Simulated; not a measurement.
**Structure search for Be2Ir**

Level of theory: DFT PBE, scalar-relativistic, plane waves, PAW. All cells share a 420 eV cutoff and Γ-centred k meshes spaced at most about 0.3 Å⁻¹ (about 0.25 or finer for metals, 2π included). No spin polarisation.

Energies over the elements count from the elements' standard structures at the same level, with no fitted energy shifts.

These are static total energies at zero pressure. Larger cells and other orderings weren't all tried, so the list isn't exhaustive. These runs have no spin–orbit coupling, which can matter for Ir.

Invented guesses were relaxed alike, and ends that match in structure were merged. ΔE counts from the first row. Coordination counts all near atoms (those within 1.25 times the shortest distance at each site; a plus sign parts nearer from farther groups). The ends were matched against large subsets of the Crystallography Open Database and the Materials Project, so a missing match doesn't prove that a structure is unreported.

```csv
#,reached from,type and space group,atoms,Å³/atom,coordination,ΔE (meV/atom),gap on mesh (eV),in databases
1,AlB2 type (P6/mmm),P6/mmm (No. 191),3,10.1,"Be 3+6, Ir 14",0,0.00,no match
2,"Cr2B type (I4/mcm), changed on relaxing",P4/mmm (No. 123),3,12.6,"Be 4+6, Ir 8+2",223,0.00,no match
3,NiTe2 type (P-3m1),"cadmium iodide, P-3m1 (No. 164)",3,11.4,"Be 6+6, Ir 6+6",481,0.00,no match
```

The lowest: Space group P6/mmm (No. 191), hexagonal, a = 3.621 Å, c = 2.666 Å. Be has 3 Be at 2.09 Å, 6 Ir at 2.48 Å and 2 Be at 2.67 Å; around Ir lie 12 Be at 2.48 Å and 2 Ir at 2.67 Å. Its energy over the elements is −0.49 eV/atom. It lies below the elements, which doesn't yet make it stable against other compounds or structures. An observed structure of this formula, if there is one, may be missing.

```
Be Ir
1.0
     3.62139    0.00000    0.00000
    -1.81069    3.13621    0.00000
     0.00000    0.00000    2.66565
Be Ir
2 1
Cartesian
  0.0000 2.0908 1.3328
  1.8107 1.0454 1.3328
  0.0000 0.0000 0.0000
```

The second: Space group P4/mmm (No. 123), tetragonal, a = 3.723 Å, c = 2.727 Å. Around Be lie 4 Ir at 2.31 Å and 6 Be at 2.63–2.73 Å; Ir is surrounded by 8 Be at 2.31 Å and 2 Ir at 2.73 Å. Counting all near atoms, the first has Be 3+6, Ir 14 and the second has Be 4+6, Ir 8+2. Cells relaxed within their symmetry can be saddle points.

```
CELL_PARAMETERS angstrom
3.72255 0.00000 0.00000
0.00000 3.72255 0.00000
0.00000 0.00000 2.72658
ATOMIC_POSITIONS crystal
Be 0.50000 0.00000 0.00000
Be 0.00000 0.50000 0.00000
Ir 0.00000 0.00000 0.50000
```

Some structure types and database cells were kept out of the candidates from the start, so a known form may be missing.
